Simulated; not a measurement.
CuO:

```
Cu O
1.0
     2.83633    0.00000    0.00000
    -1.41816    2.45633    0.00000
     0.00000    0.00000    2.76811
Cu O
1 1
Direct
  0.00000 0.00000 0.00000
  0.66667 0.33333 0.50000
```

Measurements of this composition are mostly on another form, of space group No. 15.

Base run:

| Property | Result |
| --- | --- |
| Program | unnamed code |
| Functional | LDA |
| Potentials or basis | built-in PAW |
| Cutoff | 420 eV (not typed: the program's choice for these potentials) |
| k mesh | 11 × 11 × 10 |
| Occupations | fermi-dirac, width 0.05 eV |
| Spin | no spin polarisation |
| Hubbard terms | Cu d U = 4.5 eV |

Its results: band gap on the k mesh none (metal or under the smearing width); pressure -13.4 GPa.

Q: After a change of settings the same cell gave: band gap on the k mesh none (metal or under the smearing width); pressure -16.3 GPa. Which change was it?
A. hubbard terms from Cu d U = 4.5 eV to none; hubbard projectors from ortho-atomic (the default) to none
B. functional from LDA to r2SCAN; cutoff from 420 eV (not typed: the program's choice for these potentials) to 500 eV (not typed: the program's choice for these potentials); hubbard terms from Cu d U = 4.5 eV to none; hubbard projectors from ortho-atomic (the default) to none
C. functional from LDA to PBEsol; hubbard terms from Cu d U = 4.5 eV to none; hubbard projectors from ortho-atomic (the default) to none
D. functional from LDA to BLYP; hubbard terms from Cu d U = 4.5 eV to none; hubbard projectors from ortho-atomic (the default) to none

A: A.

Caveats: an odd number of electrons without spin polarisation forces a metal; a magnetic or distorted state may lie lower; the run has no spin polarisation; the PAW data sets come from PBE, with cores solved anew for the run's functional, which leaves a small shift of forces and pressure; U without spin polarisation on a metal has little footing (some runs); so large a pressure means that the cell lies far from this level's equilibrium, or that cutoff or potentials fall short (some runs); semilocal functionals often make such compounds metallic where correlation or magnetic order opens a gap, which also shifts bond lengths (some runs).

Runs at the PBE level aren't shown here.

Wall times with 2 atoms in the input: BLYP band structure, 3.2 s; PBEsol band structure, 3.6 s; LDA+U band structure, 3.9 s; PBEsol+U band structure, 4.5 s; LDA band structure, 5 s; r2SCAN band structure, 8 s; r2SCAN+U band structure, 9.1 s. They ran on 2 threads of Arm Neoverse V1 or Arm Neoverse V2. Launch command: `dft run input.yaml --threads 2 --pin off --max-ram 5632MiB --backend cpu --events-out ev --progress --plain --runs-dir out`. Each time covers all that its run computed. The hosts were shared, and the program was a development build.
